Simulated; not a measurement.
Theory: DFT PBE, scalar-relativistic, plane waves, PAW. All cells share a 420 eV cutoff and Γ-centred k meshes spaced at most about 0.3 Å⁻¹ (about 0.25 or finer for metals, 2π included). No spin polarisation in the final relaxations.

Temperature and zero-point effects are left out. All come from trial cells, and lower structures may exist.

Question: Which of these relaxed structures of Lu2ReP is the lowest in energy?
A.

Space group P-6m2 (No. 187). a = 4.703 Å, b = 4.703 Å, c = 5.405 Å, α = 90.00°, β = 90.00°, γ = 120.00°
```
atom  site  symmetry       x       y       z
  Lu    1b      -6m2  0.0000  0.0000  0.5000
  Lu    1c      -6m2  0.3333  0.6667  0.0000
  Re    1a      -6m2  0.0000  0.0000  0.0000
   P    1e      -6m2  0.6667  0.3333  0.0000
```

B.

Space group P4/mmm (No. 123). a = 4.637 Å, b = 4.637 Å, c = 3.549 Å, α = 90.00°, β = 90.00°, γ = 90.00°
| atom | site | symmetry | x | y | z |
| --- | --- | --- | --- | --- | --- |
| Lu | 2e | mmm. | 0.0000 | 0.5000 | 0.5000 |
| Re | 1c | 4/mmm | 0.5000 | 0.5000 | 0.0000 |
| P | 1a | 4/mmm | 0.0000 | 0.0000 | 0.0000 |

C.

Space group P4/mmm (No. 123). a = 3.482 Å, b = 3.482 Å, c = 6.283 Å, α = 90.00°, β = 90.00°, γ = 90.00°
```csv
atom,site,symmetry,x,y,z
Lu,2g,4mm,0.0000,0.0000,0.7558
Re,1d,4/mmm,0.5000,0.5000,0.5000
P,1c,4/mmm,0.5000,0.5000,0.0000
```

D.

Space group P6/mmm (No. 191). a = 4.952 Å, b = 4.952 Å, c = 4.316 Å, α = 90.00°, β = 90.00°, γ = 120.00°
| atom | site | symmetry | x | y | z |
| --- | --- | --- | --- | --- | --- |
| Lu | 2c | -6m2 | 0.3333 | 0.6667 | 0.0000 |
| Re | 1b | 6/mmm | 0.0000 | 0.0000 | 0.5000 |
| P | 1a | 6/mmm | 0.0000 | 0.0000 | 0.0000 |

Answer: C. It has space group P4/mmm (No. 123); the next, B, with space group P4/mmm (No. 123), lies 95 meV/atom higher. Counting Lu or Re atoms around P (for each partner element, those within 1.25 times its shortest distance or 1.15 times the sum of covalent radii, where it is the nearest in units of that sum or under 1.3; a plus sign parts groups by distance over the sum of covalent radii), the lowest has P 8+2 and the next has P 8+4.

Spin–orbit coupling, which can matter for Re, is left out. Cells relaxed within their symmetry can be saddle points. Some types were kept out of the candidates beforehand, so the set may lack a known form.

Time and hardware: 4 of the runs behind this (PBE cell relaxation; inputs of 4 atoms) took 2.2 to 2.7 min of wall time each, on one thread of Arm Neoverse V2. Launch command: `dft run input.yaml --threads 1 --pin off --max-ram 2560MiB --backend cpu --events-out ev --progress --plain --runs-dir out`. The hosts were shared, and the program was a development build.
